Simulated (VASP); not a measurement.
A run of VASP 6.6.1 is set up as follows.

Contents of INCAR:

```
PREC     = Accurate       # precision mode
ENCUT    = 520            # plane-wave cutoff, eV
EDIFF    = 1E-7           # SCF threshold, eV
ISMEAR   = 0              # smearing method
SIGMA    = 0.05           # smearing width, eV
LREAL    = F              # projectors in reciprocal space
LASPH    = T              # aspherical terms in the spheres
NELM     = 150            # most SCF steps
ALGO     = Normal         # electronic algorithm
ISIF     = 2              # what is computed and relaxed
LWAVE    = F              # write WAVECAR
LCHARG   = T              # write CHGCAR
ISPIN    = 2              # spin polarisation
MAGMOM   = 6.29 -0.03     # initial moments
LORBIT   = 11             # projections on sites
LMAXMIX  = 6              # l up to which the mixer works
LDAU     = T              # DFT+U
LDAUTYPE = 2            
LDAUL    = 3 -1           # shell
LDAUU    = 1 0            # U, eV
LDAUJ    = 0 0          
LDAUPRINT= 1            
GGA      = PS             # functional
LELF     = T              # ELF
LVHAR    = T            
NBANDS   = 24             # bands
```

Contents of KPOINTS:

```
Automatic mesh
0
Gamma
  5 5 5
```

The input POSCAR:

```
TbTe
1.0
    0.0000000000      3.0550003100      3.0550003100
    3.0550003100      0.0000000000      3.0550003100
    3.0550003100      3.0550003100      0.0000000000
Tb Te
1 1
Direct
    0.5000000000      0.5000000000      0.5000000000
    0.0000000000      0.0000000000      0.0000000000
```

Potentials or basis: VASP PAW PBE potentials, release 64 (Tb, Te).

Command:

```sh
$ cat potpaw_PBE.64/Tb/POTCAR potpaw_PBE.64/Te/POTCAR > POTCAR
$ mpirun -np 1 vasp_std > vasp.out
```

Q: Predict the pressure.

A: 0.9 GPa.

Q: Predict the band gap on the k mesh.

A: None (metal or under the smearing width).

Eigenvalues of the final occupation matrices:
| site | spin | trace | eigenvalues |
| --- | --- | --- | --- |
| site 1 f | 1 | 6.91 | 0.99 0.99 0.99 0.99 0.99 0.99 0.99 |
| site 1 f | 2 | 1.28 | 0.01 0.01 0.01 0.09 0.09 0.09 0.97 |

Caveat: the magnetic or orbital state may not be the lowest; the PAW data sets were made with another functional, which shifts forces and pressure a little; spin-orbit coupling is left out, which moves the levels of the heavy elements. The state reached can hang on the start; a lower one may exist.

Time and hardware: the PBEsol+U single point behind this (2 atoms in its input) took 45 s on one MPI rank of AMD EPYC 9R45 (Zen 5). The host was shared with other jobs, which can slow a run.
